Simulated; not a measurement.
Al₄Sb₃P as one 8-atom ordering (Pm) on the wurtzite lattice, relaxed with r2SCAN. The symmetry is Pm (No. 6, monoclinic); conventional cell a = 6.963 Å, b = 4.229 Å, c = 7.328 Å, β = 90.0°, 26.97 Å³ an atom. P is surrounded by 4 Al at 2.41–2.48 Å; Sb is surrounded by 4 Al at 2.65–2.71 Å; Sb is surrounded by 4 Al at 2.63–2.69 Å; Sb is surrounded by 4 Al at 2.62–2.66 Å; Al is surrounded by 1 P at 2.41 Å and 3 Sb at 2.64 Å; Al is surrounded by 4 Sb at 2.62–2.65 Å; Al is surrounded by 2 P at 2.48 Å and 2 Sb at 2.69–2.71 Å; Al is surrounded by 1 P at 2.41 Å and 3 Sb at 2.66 Å.

```
CELL_PARAMETERS angstrom
6.96319 0.00000 -0.00204
0.00000 4.22867 0.00000
-0.00217 0.00000 7.32848
ATOMIC_POSITIONS crystal
P 0.99643 0.00000 0.33089
Sb 0.00218 0.50000 0.83528
Sb 0.49891 0.50000 0.17611
Sb 0.50487 0.00000 0.65831
Al 0.34222 0.00000 0.33347
Al 0.38330 0.50000 0.83474
Al 0.88526 0.50000 0.18786
Al 0.88684 0.00000 0.64335
```

4 runs of a plane-wave code on this cell differ in the functional (and in the settings that go with it). Levels are in eV from each run's valence top; v1 is the last filled band, c1 the first empty one.

Run A, mean stress -0.4 GPa (compression positive):

| point | v4 | v3 | v2 | v1 | c1 | c2 |
| --- | --- | --- | --- | --- | --- | --- |
| Γ | -0.94 | -0.54 | -0.15 | 0.00 | 1.71 | 2.42 |
| Z | -2.61 | -2.43 | -2.35 | -2.07 | 3.12 | 3.27 |
| D | -2.61 | -2.38 | -1.33 | -1.22 | 2.06 | 2.30 |

Run B, mean stress -0.3 GPa (compression positive):

| point | v4 | v3 | v2 | v1 | c1 | c2 |
| --- | --- | --- | --- | --- | --- | --- |
| Γ | -0.93 | -0.53 | -0.15 | 0.00 | 1.05 | 1.76 |
| Z | -2.57 | -2.38 | -2.31 | -2.04 | 2.46 | 2.61 |
| D | -2.57 | -2.35 | -1.31 | -1.20 | 1.41 | 1.65 |

Run C, mean stress +1.2 GPa (compression positive):

| point | v4 | v3 | v2 | v1 | c1 | c2 |
| --- | --- | --- | --- | --- | --- | --- |
| Γ | -0.84 | -0.51 | -0.16 | 0.00 | 0.45 | 1.16 |
| Z | -2.36 | -2.21 | -2.13 | -1.91 | 1.89 | 2.02 |
| D | -2.39 | -2.21 | -1.20 | -1.11 | 0.86 | 1.09 |

Run D, mean stress 0.0 GPa (compression positive):

| point | v4 | v3 | v2 | v1 | c1 | c2 |
| --- | --- | --- | --- | --- | --- | --- |
| Γ | -0.88 | -0.53 | -0.16 | 0.00 | 0.80 | 1.50 |
| Z | -2.45 | -2.29 | -2.22 | -1.98 | 2.13 | 2.26 |
| D | -2.48 | -2.28 | -1.26 | -1.16 | 1.13 | 1.36 |

Q: Match the runs to PBE, r2SCAN, HSE06, PBE0.

A: A is PBE0, B is HSE06, C is PBE, D is r2SCAN. In order of the gap: PBE 0.45, r2SCAN 0.80, HSE06 1.05, PBE0 1.71 eV.

These are computed values for a spin-unpolarised cell that may be hypothetical; none is a measurement.

No spin-orbit coupling is included; it can move band edges with weight on the heavy atoms by tenths of an eV.

The program warns that its thresholds are loose for a hybrid's stress.

The meshes of the hybrids are coarse, so their gaps aren't converged to the digits shown.

Wall-clock times with 8 atoms in the input: PBE band structure, 15 s; r2SCAN single point, 19 s; PBE relaxation, 27 s; r2SCAN relaxation, 72 s; HSE06 single point, 86 s; PBE0 single point, 91 s. They ran on 4 threads of AMD EPYC 9R45 (Zen 5) or Arm Neoverse V2. Launch command: `dft run input.yaml --threads 4 --pin off --max-ram 6451MiB --backend cpu --events-out ev --progress --plain --runs-dir out`. Each time covers all that its run computed. The hosts were shared, so the times are rough. The program was a development build.
